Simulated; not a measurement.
## B started on a Si site in 4H-SiC, 96 atoms, charge 0

Method: DFT, PBEsol, PAW, plane waves.

Command:

```sh
dft run in.yaml --threads 8 --pin off --max-ram 118750MiB --runs-dir r --events-out ev --progress --plain --backend cuda --devices 0,
```

The input less its lattice and atoms (starting moments on atoms near the defect: 1 μB in all):

```yaml
crystal:
  symmetry: { detect: false }
kpoints:
  mp_grid: { grid: [1, 1, 1], shift: [0.25, 0.25, 0.25] }
hamiltonian:
  xc: pbesol
magnetization:
  spin_polarized: true
scf:
  occupations: { method: fermi_dirac, width: 0.01 }
relax:
  f_tol: 0.03
  max_steps: 80
  escape_saddle: false
  adjacent_minimum: "off"
output:
  forces: true
  eigenvalues: true
  populations: true
```

Start:

```xyz
96
Lattice="9.2342 0.0000 0.0000 0.0000 10.6627 0.0000 0.0000 0.0000 10.0759" Properties=species:S:1:pos:R:3 pbc="T T T"
Si    9.2283   10.6561    5.0669
Si    3.0845    0.0010    5.0357
Si    1.5282    2.7049    5.0472
Si    9.2154    5.3271    5.0073
Si    6.1247    0.0391    5.0246
Si    4.6007    2.6468    5.0492
Si    1.4980    8.0124    5.0280
Si    7.6785    2.7085    5.0418
Si    6.1410    5.3133    5.0239
Si    4.6133    7.9428    5.0473
Si    7.7292    8.0195    5.0212
Si    9.2117    1.7680    2.5062
Si    3.0810    1.7773    2.5059
Si    1.5458    4.4590    2.5131
Si    0.0094    7.1167    2.5094
Si    6.1953    1.7638    2.5314
Si    4.5809    4.4280    2.5673
Si    3.1103    7.0776    2.5141
Si    1.5470    9.7691    2.5104
Si    7.6863    4.4522    2.4926
Si    6.1433    7.0664    2.5048
Si    4.5858    9.7361    2.5293
Si    7.7283    9.7468    2.5276
Si    1.5318    0.8851    7.5953
Si    9.2087    3.5483    7.5769
Si    4.6549    0.8572    7.5626
Si    3.0825    3.5545    7.5378
Si    1.5554    6.2132    7.5726
Si    9.2306    8.8847    7.5659
Si    7.7033    0.8589    7.5508
Si    6.1752    3.5509    7.5537
Si    4.6025    6.2000    7.5515
Si    3.0528    8.8865    7.5408
Si    7.6733    6.2425    7.5376
Si    6.1610    8.8748    7.5640
Si    9.2277    0.0084    0.0021
Si    3.0821    0.0265   10.0460
Si    1.5397    2.6689   10.0688
Si    0.0150    5.3595    0.0192
Si    6.1521   10.6588   10.0626
Si    4.6103    2.6975    0.0165
Si    3.0795    5.3345   10.0698
Si    1.5439    8.0103   10.0518
Si    7.7151    2.6674    0.0038
Si    6.1798    5.2844    0.0251
Si    4.6006    8.0012   10.0476
Si    7.7482    8.0037   10.0703
B     3.1213    5.3280    4.9994
C     0.0146   10.6078    1.8977
C     3.0815   10.6325    1.9427
C     1.5523    2.6949    1.8673
C     0.0020    5.3137    1.9069
C     6.1479    0.0266    1.8944
C     4.6150    2.6690    1.8862
C     3.1026    5.3267    1.9260
C     1.5100    8.0088    1.8690
C     7.6670    2.6651    1.8592
C     6.1581    5.3149    1.8956
C     4.6433    8.0032    1.8907
C     7.7047    7.9812    1.8935
C     9.2235    0.0231    6.9130
C     3.0749   10.6546    6.9055
C     1.5530    2.6852    6.9438
C     0.0180    5.3138    6.8775
C     6.1297    0.0195    6.9522
C     4.5820    2.6864    6.9223
C     3.0647    5.3588    6.9244
C     1.5579    8.0297    6.8987
C     7.6737    2.6839    6.9340
C     6.1671    5.3361    6.9362
C     4.5983    8.0298    6.8848
C     7.6987    8.0203    6.9108
C     0.0133    1.7907    4.4053
C     3.0761    1.7487    4.4199
C     1.5464    4.4408    4.3995
C     9.2285    7.1188    4.4316
C     6.1703    1.7753    4.4201
C     4.6155    4.4835    4.4094
C     3.0679    7.1100    4.4452
C     1.5255    9.7902    4.4158
C     7.6879    4.4890    4.3853
C     6.1568    7.0814    4.4189
C     4.6545    9.7758    4.4363
C     7.7015    9.8175    4.4040
C     1.5517    0.8830    9.4318
C     9.2263    3.5579    9.4420
C     4.6324    0.9017    9.4993
C     3.0736    3.5399    9.4546
C     1.5243    6.2148    9.4356
C     0.0217    8.9098    9.4630
C     7.6532    0.8787    9.4632
C     6.1392    3.5936    9.4254
C     4.6289    6.1930    9.4446
C     3.0742    8.8971    9.4164
C     7.6789    6.2168    9.4538
C     6.1510    8.8751    9.4669
```

Steps:

```csv
step,energy less the first (eV),largest force component (eV/Å)
start,0.000,1.843
1,-1.587,1.044
2,-2.061,0.217
3,-2.068,0.098
4,-2.071,0.024
```

End:

```xyz
96
Lattice="9.2342 0.0000 0.0000 0.0000 10.6627 0.0000 0.0000 0.0000 10.0759" Properties=species:S:1:pos:R:3 pbc="T T T"
Si    0.0082    0.0011    5.0373
Si    3.0745   10.6603    5.0374
Si    1.5533    2.7100    5.0373
Si    0.0310    5.3254    5.0363
Si    6.1402    0.0022    5.0368
Si    4.5875    2.7130    5.0354
Si    1.5638    7.9520    5.0360
Si    7.6896    2.6689    5.0363
Si    6.1138    5.3297    5.0345
Si    4.5878    7.9542    5.0354
Si    7.6933    7.9971    5.0392
Si    0.0079    1.7860    2.5205
Si    3.0804    1.7823    2.5225
Si    1.5682    4.4610    2.5616
Si    0.0060    7.1091    2.5231
Si    6.1526    1.7869    2.5195
Si    4.5977    4.4618    2.5571
Si    3.0841    7.0804    2.5580
Si    1.5464    9.7682    2.5199
Si    7.6979    4.4473    2.5203
Si    6.1585    7.1097    2.5216
Si    4.6168    9.7687    2.5191
Si    7.6984    9.7797    2.5202
Si    1.5382    0.8951    7.5570
Si    9.2313    3.5566    7.5558
Si    4.6109    0.8969    7.5564
Si    3.0709    3.5872    7.5219
Si    1.5601    6.2021    7.5225
Si    0.0029    8.8817    7.5565
Si    7.6924    0.8889    7.5561
Si    6.1492    3.5583    7.5538
Si    4.5864    6.2043    7.5175
Si    3.0768    8.8824    7.5547
Si    7.6915    6.2184    7.5557
Si    6.1493    8.8834    7.5559
Si    0.0052    0.0021    0.0006
Si    3.0808    0.0033   10.0754
Si    1.5454    2.6782   10.0757
Si    0.0096    5.3332    0.0004
Si    6.1561    0.0027    0.0000
Si    4.6136    2.6782   10.0740
Si    3.0806    5.3339   10.0680
Si    1.5478    7.9898   10.0747
Si    7.6963    2.6686   10.0750
Si    6.1503    5.3340   10.0736
Si    4.6152    7.9897   10.0734
Si    7.6984    7.9984    0.0001
B     3.0565    5.3286    5.0612
C     0.0043    0.0028    1.8893
C     3.0789    0.0020    1.8861
C     1.5430    2.6787    1.8922
C     0.0090    5.3307    1.8934
C     6.1539    0.0035    1.8886
C     4.6126    2.6785    1.8899
C     3.0786    5.3327    1.8675
C     1.5476    7.9894    1.8912
C     7.6955    2.6673    1.8856
C     6.1494    5.3317    1.8903
C     4.6118    7.9903    1.8896
C     7.6971    8.0006    1.8880
C     0.0025    0.0011    6.9252
C     3.0772    0.0025    6.9251
C     1.5373    2.6697    6.9231
C     9.2331    5.3326    6.9226
C     6.1527    0.0030    6.9245
C     4.6135    2.6719    6.9217
C     3.0763    5.3331    6.7902
C     1.5419    7.9949    6.9218
C     7.6929    2.6666    6.9249
C     6.1570    5.3340    6.9217
C     4.6174    7.9978    6.9216
C     7.6963    7.9999    6.9260
C     0.0121    1.7916    4.4134
C     3.0761    1.7774    4.4131
C     1.6515    4.5105    4.4590
C     0.0014    7.1085    4.4134
C     6.1404    1.7930    4.4120
C     4.5131    4.5117    4.4505
C     3.0839    6.9784    4.4523
C     1.5483    9.7539    4.4123
C     7.6952    4.4458    4.4121
C     6.1610    7.1117    4.4119
C     4.6084    9.7560    4.4113
C     7.6957    9.7839    4.4133
C     1.5405    0.8948    9.4515
C     9.2331    3.5556    9.4494
C     4.6167    0.8947    9.4508
C     3.0770    3.5642    9.4288
C     1.5447    6.2168    9.4294
C     0.0047    8.8856    9.4516
C     7.6962    0.8883    9.4500
C     6.1564    3.5558    9.4480
C     4.6105    6.2170    9.4267
C     3.0793    8.8883    9.4484
C     7.6958    6.2201    9.4523
C     6.1545    8.8861    9.4509
```

The calculation finished and met its thresholds.

Time: 7.9 s of wall time on one NVIDIA GB300 with 8 processor threads, on a host shared with other runs; peak host memory 1.9 GiB.

(1) How much energy did the relaxation gain, and which atom moved most?

The moment started at 1 μB and ended at 0.9 μB; no other spin state is shown. The one k point has no symmetry partners, which can distort the end along one axis.

Results:

(1) 2.07 eV in 4 steps, from a start with small random displacements; atom 75 (C) moved 0.14 Å, the median atom 0.03 Å (drift of the whole cell removed).
